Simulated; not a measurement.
An input:

```yaml
crystal:
  lattice:
    - [0.0, 3.1558057739, 3.1558057739]
    - [3.1558057739, 0.0, 3.1558057739]
    - [3.1558057739, 3.1558057739, 0.0]
  atoms:
    - { symbol: Zr, position: [0.125, 0.125, 0.125] }
    - { symbol: Zr, position: [0.875, 0.875, 0.875] }
hamiltonian:
  xc: revpbe
  pseudopotentials:
    kind: paw
    paw:
      Zr: "pseudopotentials/Zr.paw"
basis:
  ecutwfc: 420
  fft_grid_basis: typed
kpoints:
  mp_grid: { grid: [9, 9, 9], shift: [0, 0, 0] }
magnetization:
  spin_polarized: false
scf:
  occupations: { method: fermi_dirac, width: 0.1 }
relax:
  max_steps: 60
  f_tol: 0.01
  cell: {}
output:
  write_density: true
  write_potential: true
  elf: true
  volumetric_format: npy
```

Terminal output

```
Engine: dft, x86_64-unknown-linux-gnu
Pseudopotentials: kind: paw
Pseudopotential: Zr, paw, valence charge 12, recommended cutoff 420 eV (normal) 
Functional definition: revPBE
  parameter kappa = 1.245
  parameter beta = 0.06672455060314922
  exchange = pbe_x(kappa = kappa, mu = beta*pi^2/3)
  correlation = pbe_c(beta = beta)
Crystal: 2 atoms, lattice volume = 62.858 Å³
Basis set: ecut = 420 eV, 1243 PW (Γ), exchange–correlation on 60×60×60 points (8 copies of the dense FFT grid, shifted against one another)
Bands: 16, of which v1, the nominal top of the filled ones, is band 12 counted from 1 (11 counted from 0)
Symmetry: 48 space group operations
Space group: Fd-3m (ITA 227), of the structure as read, at distance tolerance 4.0e-5 Å
k-points: 35 of 729
Non-local potential: Zr, projectors of the file, l = 0: 3, l = 1: 2, l = 2: 2, l = 3: 2
PAW form: soft (Blöchl's): semilocal exchange-correlation on the pseudo side does not see the compensation charge
PAW frozen core: Zr, regenerated for the run's functional, and the local potential with it (the file was generated under x = pbe(κ = 0.804, μ = 0.2195149727645171), c = pbe(β = 0.06672455060314922))
PAW one-centre angular grid: Zr, 590 points (default); XC on 64 Gauss nodes
Initial density: superposition of atomic densities (neutral atoms: chi_scale 0, normalization atom), corrected by the library's trained network
Initial wavefunctions: pseudopotential atomic-orbital guess
Functional: x = revpbe(κ = 1.245, μ = 0.2195149727645171), c = pbe(β = 0.06672455060314922)
SCF iter   1: F=—  HF=-8372.674077 eV  |F-HF|=—  |Δ(HF+E_count)|=         —  Δρ=7.44e-3  dr2=2.88e-2  ethr=1.77e-3  ⟨swp⟩=4.6  Hψ=2373  notcnv=0
SCF iter   2: F=—  HF=-8372.675932 eV  |F-HF|=—  |Δ(HF+E_count)|=   1.86e-3  Δρ=4.24e-3  dr2=1.03e-2  ethr=1.20e-4  ⟨swp⟩=1.0  Hψ=840  notcnv=0
SCF iter   3: F=—  HF=-8372.676338 eV  |F-HF|=—  |Δ(HF+E_count)|=   4.05e-4  Δρ=5.73e-4  dr2=2.84e-4  ethr=4.28e-5  ⟨swp⟩=2.0  Hψ=705  notcnv=0
SCF iter   4: F=—  HF=-8372.676335 eV  |F-HF|=—  |Δ(HF+E_count)|=   2.43e-6  Δρ=1.84e-4  dr2=1.45e-5  ethr=1.18e-6  ⟨swp⟩=2.5  Hψ=1033  notcnv=0
SCF iter   5: F=—  HF=-8372.676341 eV  |F-HF|=—  |Δ(HF+E_count)|=   5.36e-6  Δρ=6.26e-5  dr2=3.16e-6  ethr=6.04e-8  ⟨swp⟩=2.7  Hψ=1009  notcnv=0
SCF iter   6: F=—  HF=-8372.676343 eV  |F-HF|=—  |Δ(HF+E_count)|=   1.90e-6  Δρ=1.92e-5  dr2=2.05e-7  ethr=1.32e-8  ⟨swp⟩=2.0  Hψ=687  notcnv=0
SCF iter   7: F=-8372.676343 eV  HF=-8372.676343 eV  |F-HF|=4.93e-9  |Δ(HF+E_count)|=   1.75e-7  Δρ=2.58e-6  dr2=3.67e-9  ethr=4.17e-10  ⟨swp⟩=7.7  Hψ=3323  notcnv=0
SCF 1 converged in 7 iterations: F = -8372.676343 eV  dr2 = 3.67e-9
...
SCF iter   4: F=—  HF=-8372.678243 eV  |F-HF|=—  |Δ(HF+E_count)|=  4.18e-10  Δρ=3.05e-7  dr2=8.49e-11  ethr=2.07e-12  ⟨swp⟩=2.1  Hψ=658  notcnv=0
SCF iter   5: F=-8372.678243 eV  HF=-8372.678243 eV  |F-HF|=0.00e0  |Δ(HF+E_count)|=  6.00e-11  Δρ=4.48e-8  dr2=9.90e-13  ethr=1.00e-12  ⟨swp⟩=5.2  Hψ=2281  notcnv=0
SCF 4 converged in 5 iterations: F = -8372.678243 eV  dr2 = 9.90e-13
relax step   4: F+E_penalty+E_count = -8372.67824337 eV  Δ(F+E_penalty+E_count) = -1.076e-4 eV  max|allowed force component| = 2.035e-16 eV/Å  Δτ_max = 0.0000 Å  P = -0.001 GPa  Ω = 63.951 Å³  stress off target by 1.34e-3 GPa  SCF on the basis re-selected at this cell (its energy is not comparable with the rows above)  (5 SCF iters)
basis re-selected at this cell: Δ(F+E_penalty+E_count) = -1.076e-4 eV, ΔP = +0.001 GPa vs the last step (what re-selecting the basis moved, of the pressure what is left beyond the Pulay correction that the steps carried, after the strain that the cell walked since its last selection, with what the two solves' SCF thresholds leave and, on support functions, any second-order correction that the steps lacked; it is no measure of the basis error at this ecutwfc). The dense FFT grid was sized anew with the basis: this SCF ran on 32×32×32 points, the steps before it on 30×30×30, so part of this shift can come from that change (see relax.cell in the input reference). This SCF's stress stands 1.34e-3 GPa from its target on what of the cell is left free (relax.cell.stress_tol is 5.00e-2 GPa) and its largest allowed force component is 2.04e-16 eV/Å (relax.f_tol is 1.00e-2 eV/Å): within both
SCF converged after 5 iterations
Free energy (F): -8372.678243 eV
Harris-Foulkes:  -8372.678243 eV  (|F-HF|=0.00e0)
Internal energy: -8372.512894 eV  (E = F + TS)
E sigma→0 (E₀):  -8372.595568 eV
Entropy (-TS):   -0.165350 eV (-82.675 meV/atom)
Fermi energy:    9.036713 eV
--- Per-component energies (eV) ---
  E_band       = -307.749774
  E_kinetic    = 665.307375
  E_local      = -1810.049692  (includes V_loc(G=0)·N_el)
  E_nonlocal   = 166.350851
  E_hartree    = 605.067606
  E_xc         = -320.217480
  E_vxc        = -377.330179  (∫ρ·V_xc dr)
  E_paw        = -5919.280621  (= ΣΔE_a)
  E_vpaw       = -162.163365  (= ΣTr[D̂ρ^β])
  E_aug_tail   = 0.000052  (compensation charges beyond the density's cutoff)
  E_ewald      = -1759.579223
  E_core_change = -0.111763  (= ΣΔE_core)
  E_smearing   = -0.165350  (= −TS)
  E_closure    = 0.000000  (closes the sum)
  Σ components = -8372.678243   (vs F -8372.678243, Δ=0.00e0)
--- Forces (eV/Å), atoms counted from 1 ---
  atom   1  Zr    -0.00000000    -0.00000000    -0.00000000
  atom   2  Zr     0.00000000     0.00000000     0.00000000
  max |Σ_I F_I| component: 7.40e-17 eV/Å
--- Stress (GPa, compression-positive) ---
       -0.001335      -0.000000      -0.000000
       -0.000000      -0.001335      -0.000000
       -0.000000      -0.000000      -0.001335
  P = ⅓ Tr σ = -0.0013 GPa (-0.013 kbar)
--- Band table (eV; the first three rows and the last of 35) ---
  k-point 0: bands = ["-39.8640", "-39.3582", "-18.1977", "-18.1977", "-18.1977", "-17.2940", "-17.2940", "-17.2940", "5.0282", "8.2859", "8.2859", "9.0267", "9.0267", "9.0267", "11.0796", "11.0796"]
  k-point 1: bands = ["-39.8529", "-39.3699", "-18.2114", "-18.2114", "-18.1971", "-17.2953", "-17.2791", "-17.2791", "5.2080", "8.1913", "8.1913", "9.0114", "9.2051", "9.2051", "10.7579", "11.0502"]
  k-point 2: bands = ["-39.8223", "-39.4022", "-18.2444", "-18.2444", "-18.1965", "-17.2974", "-17.2432", "-17.2432", "5.7131", "8.1078", "8.1078", "8.9992", "9.4033", "9.4033", "10.0218", "11.1128"]
  k-point 34: bands = ["-39.6484", "-39.5812", "-18.4231", "-18.3970", "-17.8315", "-17.6633", "-17.0814", "-17.0580", "7.3186", "7.3872", "8.7715", "8.9822", "9.6637", "9.7707", "10.0142", "10.5610"]
--- Relaxed structure (3 steps of the walk, 3 accepted, 1 SCFs on fresh bases) ---
  F+E_penalty+E_count = -8372.67824337 eV   max|allowed force component| = 2.035e-16 eV/Å   (the final SCF, on the basis selected at the relaxed cell)
  cell:  # Å, volume = 63.9512 Å³
    - [2.5476860164477955e-34, 3.1739944622398597, 3.1739944622398597]
    - [3.1739944622398597, 1.1719355675659856e-33, 3.1739944622398597]
    - [3.1739944622398597, 3.1739944622398597, 9.681206862501621e-34]
  atoms:
    - { symbol: Zr, position: [0.125, 0.125, 0.125] }
    - { symbol: Zr, position: [0.875, 0.875, 0.875] }
```

Command:

```sh
dft run input.yaml --threads 2 --pin off --max-ram 5120MiB --backend cpu --events-out ev --progress --plain --runs-dir out
```

On 2 threads of Intel(R) Xeon(R) Platinum 8488C (Sapphire Rapids) (shared host) this took about 2.9 s of wall time and 5.3 s of CPU time.
